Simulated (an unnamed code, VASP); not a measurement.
TePt: VASP beside the unnamed code

```
Pt Te
1.0
     0.00000    3.24504    3.24504
     3.24504    0.00000    3.24504
     3.24504    3.24504    0.00000
Pt Te
1 1
Direct
  0.00000 0.00000 0.00000
  0.25000 0.25000 0.25000
```

Measurements of this composition are mostly on another form, of space group No. 166.

Alike in both runs: task single point; functional PBEsol; k mesh 5 × 5 × 5; occupations gaussian, width 0.05 eV; no spin polarisation; Hubbard terms Pt d U = 6 eV.

```csv
,VASP,unnamed code
version,VASP 6.6.1,unnamed code
potentials or method,"VASP PAW PBE potentials, release 64 (Pt, Te)",unnamed-code PAW
plane-wave cutoff (eV),520,420
valence electrons in the cell,16,34
```

```tsv
	VASP	unnamed code	unnamed code less VASP
gap on the k mesh at the Fermi level (eV)	none	none	-
pressure (GPa)	-14.0	-12.4	+1.64
```

The programs project onto different local orbitals, so the same U acts differently. A gap of «none» marks a metal or a gap that the smearing closes. The two sets of potentials don't hold the same shells in valence.

Caveats: U without spin polarisation on a metal has little footing; the U is typed as a test and isn't derived for this compound; the PAW data sets were made with another functional, which shifts forces and pressure a little (VASP); the PAW data sets come from PBE, with cores solved anew for the run's functional, which leaves a small shift of forces and pressure (unnamed code). The runs have no spin-orbit coupling, so splittings on Pt, Te are missing.

Run times:

- unnamed code: 2.5 s of wall time on 2 threads of an Arm Neoverse V1, started by `dft run input.yaml --threads 2 --pin off --max-ram 5632MiB --backend cpu --events-out ev --progress --plain --runs-dir out`.

Each time is that of a single run on a host shared with other jobs, which can slow it. A time includes anything else that the run computed. The unnamed code was a development build. These times show the scale of the cost.
